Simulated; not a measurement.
**Which functional gives which lattice for ThP?**

Starting cell:

```cif
data_structure
_symmetry_space_group_name_H-M 'Fm-3m'
_symmetry_Int_Tables_number 225
_cell_length_a 5.8270
_cell_length_b 5.8270
_cell_length_c 5.8270
_cell_angle_alpha 90.000
_cell_angle_beta 90.000
_cell_angle_gamma 90.000
_cell_volume 197.85
loop_
_atom_site_label
_atom_site_type_symbol
_atom_site_symmetry_multiplicity
_atom_site_Wyckoff_symbol
_atom_site_fract_x
_atom_site_fract_y
_atom_site_fract_z
_atom_site_occupancy
Th1 Th 4 b 0.50000 0.00000 0.00000 1
P1 P 4 a 0.00000 0.00000 0.00000 1
```

Plane waves and PAW, scalar-relativistic (no spin–orbit coupling), 8×8×8 k-mesh. No spin polarisation. In the setting of the table the starting cell (space group Fm-3m) has 4.120 × 4.120 × 4.120 Å, angles 60.0 / 60.0 / 60.0°. Each functional was followed to zero pressure by scaling the cell, shape and atoms held, then fitted over four more volumes within ±4 % of it. The measured volume is 24.73 Å³/atom.

**Question.** What cell, stiffness and gap does each give?

**Answer.** 
| functional | V0 (Å³/atom) | against the measured volume (%) | cell | B0 (GPa) | B′ from the pressures | gap on the mesh | cutoff (eV) |
| --- | --- | --- | --- | --- | --- | --- | --- |
| BLYP | 26.37 | +6.6 | 4.210 × 4.210 × 4.210 Å, angles 60.0 / 60.0 / 60.0° | 100 | 4.4 | zero (metallic on this mesh) | 420 |
| RPBE | 25.50 | +3.1 | 4.163 × 4.163 × 4.163 Å, angles 60.0 / 60.0 / 60.0° | 108 | 4.3 | zero (metallic on this mesh) | 420 |

The volumes span 3.4 %, from RPBE to BLYP; the larger cell is the softer one (100 against 108 GPa). Nearest to the measured volume is RPBE (+3.1 %); the calculation has no thermal expansion or zero-point motion. Of 5 runs of this kind 3 are left out: 3 are in doubt (a loose fit, a gap or moment that comes and goes along the fit, no cell at zero pressure, a state that may not be the lowest or a known fault).

Caveats: the cell was built from a structure type's sites at the measured volume.

Points behind the fit for RPBE:

```tsv
V (Å³/atom)	E − Emin (meV/atom)	P (GPa)
24.482	14.71	4.79
24.992	3.54	2.27
25.502	0.00	0.00
26.012	3.32	-2.04
26.522	12.79	-3.88
```

Wall times with 2 atoms in the input, where recorded: RPBE single point (6 runs), 1.1 s each; BLYP single point (6 runs), 1.2 s each. They ran on 4 threads of Arm Neoverse N1. Launch command: `dft run input.yaml --threads 4 --pin off --max-ram 6144MiB --backend cpu --events-out ev --progress --plain --runs-dir out`. This isn't a like-for-like benchmark. The hosts were shared, so the times are rough. The program was a development build.
